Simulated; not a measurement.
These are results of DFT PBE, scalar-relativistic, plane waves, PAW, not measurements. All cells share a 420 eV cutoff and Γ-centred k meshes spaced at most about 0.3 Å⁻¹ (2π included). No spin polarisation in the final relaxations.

These are static total energies at zero pressure. All come from trial cells, and lower structures may exist.

Problem. Which of these relaxed structures of AlBP2 is the lowest in energy?
1.

```cif
data_structure
_symmetry_space_group_name_H-M 'P-4m2'
_symmetry_Int_Tables_number 115
_cell_length_a 3.4992
_cell_length_b 3.4992
_cell_length_c 5.2392
_cell_angle_alpha 90.000
_cell_angle_beta 90.000
_cell_angle_gamma 90.000
_cell_volume 64.15
loop_
_atom_site_label
_atom_site_type_symbol
_atom_site_symmetry_multiplicity
_atom_site_Wyckoff_symbol
_atom_site_fract_x
_atom_site_fract_y
_atom_site_fract_z
_atom_site_occupancy
Al1 Al 1 a 0.00000 0.00000 0.00000 1
B1 B 1 c 0.50000 0.50000 0.50000 1
P1 P 2 g 0.00000 0.50000 0.70782 1
```

2.

```cif
data_structure
_symmetry_space_group_name_H-M 'P3m1'
_symmetry_Int_Tables_number 156
_cell_length_a 3.5202
_cell_length_b 3.5202
_cell_length_c 6.0182
_cell_angle_alpha 90.000
_cell_angle_beta 90.000
_cell_angle_gamma 120.000
_cell_volume 64.58
loop_
_atom_site_label
_atom_site_type_symbol
_atom_site_symmetry_multiplicity
_atom_site_Wyckoff_symbol
_atom_site_fract_x
_atom_site_fract_y
_atom_site_fract_z
_atom_site_occupancy
Al1 Al 1 b 0.33333 0.66667 0.00545 1
B1 B 1 c 0.66667 0.33333 0.50581 1
P1 P 1 b 0.33333 0.66667 0.40250 1
P2 P 1 c 0.66667 0.33333 0.83624 1
```

Solution. 1. It has Al and B ordered on zinc blende sites, space group P-4m2 (No. 115); the next, 2, with Al and B ordered on wurtzite sites, space group P3m1 (No. 156), lies 48 meV/atom higher. Counting P atoms around Al and B (those within 1.25 times the shortest such distance or 1.15 times the sum of covalent radii), the lowest and the next both have Al 4, B 4.

With atoms moved at random, P3m1 came back. Other cells relaxed within their symmetry can be saddle points. Some structure types and database cells were kept out of the candidates from the start, so a known form may be missing.

Of two of the runs behind this (PBE cell relaxation; inputs of 4 atoms), the shorter took 24 s of wall time and the longer 38 s, on one thread of AMD EPYC 7R43 (Zen 3). Launch command: `dft run input.yaml --threads 1 --pin off --max-ram 2560MiB --backend cpu --events-out ev --progress --plain --runs-dir out`. The hosts were shared, so the times are rough. The program was a development build.
